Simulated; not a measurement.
## Forms of InGa3P2: one energy to predict

Method: DFT PBE, scalar-relativistic, plane waves, PAW. All cells share a 420 eV cutoff and Γ-centred k meshes spaced at most about 0.3 Å⁻¹ (about 0.25 or finer for metals, 2π included). No spin polarisation.

All energies are static (0 K, no zero-point motion). Rows are sorted by volume; energies count from the lowest form computed. Coordination counts P atoms around Ga and In (those within 1.25 times the shortest such distance or 1.15 times the sum of covalent radii, 1.27 where that leaves under three; a plus sign parts nearer from farther groups; the shortest distance is added where it exceeds 1.18 times the sum of covalent radii; a slash parts the counts of unlike sites).

```tsv
row	form	source	atoms	coordination	V (Å³/atom)	gap on mesh (eV)	ΔE (meV/atom)
1	P-3m1	invented	6	In 6 from 3.2 Å, Ga 4/6 from 3.1 Å	20.1	0	10
2	Fmmm	invented	6	In 4 from 3.0 Å, Ga 4/4 from 3.0 Å	20.9	0	0
3	P6/mmm	invented	6	In 6 from 3.7 Å, Ga 4	21.0	0	4
4	P4mm	invented	6	In 4 from 3.5 Å, Ga 4/4+4 from 3.4 Å	23.1	0	?
5	P6/mmm	invented	6	In 2, Ga 2/6 from 3.6 Å	33.4	0	531
```

The cell of row 4:

```cif
data_structure
_symmetry_space_group_name_H-M 'P4mm'
_symmetry_Int_Tables_number 99
_cell_length_a 4.7997
_cell_length_b 4.7997
_cell_length_c 6.0045
_cell_angle_alpha 90.000
_cell_angle_beta 90.000
_cell_angle_gamma 90.000
_cell_volume 138.33
loop_
_atom_site_label
_atom_site_type_symbol
_atom_site_symmetry_multiplicity
_atom_site_Wyckoff_symbol
_atom_site_fract_x
_atom_site_fract_y
_atom_site_fract_z
_atom_site_occupancy
In1 In 1 a 0.00000 0.00000 0.66507 1
Ga1 Ga 2 c 0.00000 0.50000 0.98037 1
Ga2 Ga 1 a 0.00000 0.00000 0.20518 1
P1 P 1 b 0.50000 0.50000 0.15610 1
P2 P 1 b 0.50000 0.50000 0.77814 1
```

Question: How far above the lowest form does the open row lie?

Answer: 85 meV/atom, which puts it above row 1 and below row 5. Counting P atoms around Ga and In, row 4 has In 4 from 3.5 Å, Ga 4/4+4 from 3.4 Å and the lowest form (row 2) has In 4 from 3.0 Å, Ga 4/4 from 3.0 Å. Row 4 holds P–P pairs (shortest 2.27 Å); in the lowest form (row 2) the shortest P–P distance is 3.60 Å.

An observed structure of this formula, if there is one, may be missing.

Cells relaxed within their symmetry can be saddle points. Some candidate types were left out of the draw beforehand, so a known form may be missing.

The open row's 85 meV/atom penalty probably reflects a poor exchange of bonds. Its P–P distance of 2.27 Å is close to a single bond, and phosphorus paired in this way accepts fewer electrons from the metals than isolated phosphide does. The pair therefore gains a homonuclear bond at the expense of polar metal–phosphorus bonding, while In and one Ga site keep only long, weak contacts to P. The absence of a gap in every form fits the composition: trivalent Ga and In supply more electrons than phosphide can take up, and the surplus occupies metal–metal states.

Density alone does not set the order, since energy rises with volume from row 2 onwards but the densest form, row 1, breaks the trend. The three lowest forms are too close for a firm ranking. Nor does being lowest here imply stability against separation into the tetrahedral semiconductors GaP or InP and leftover metal, the expected outcome at so metal-rich a composition.
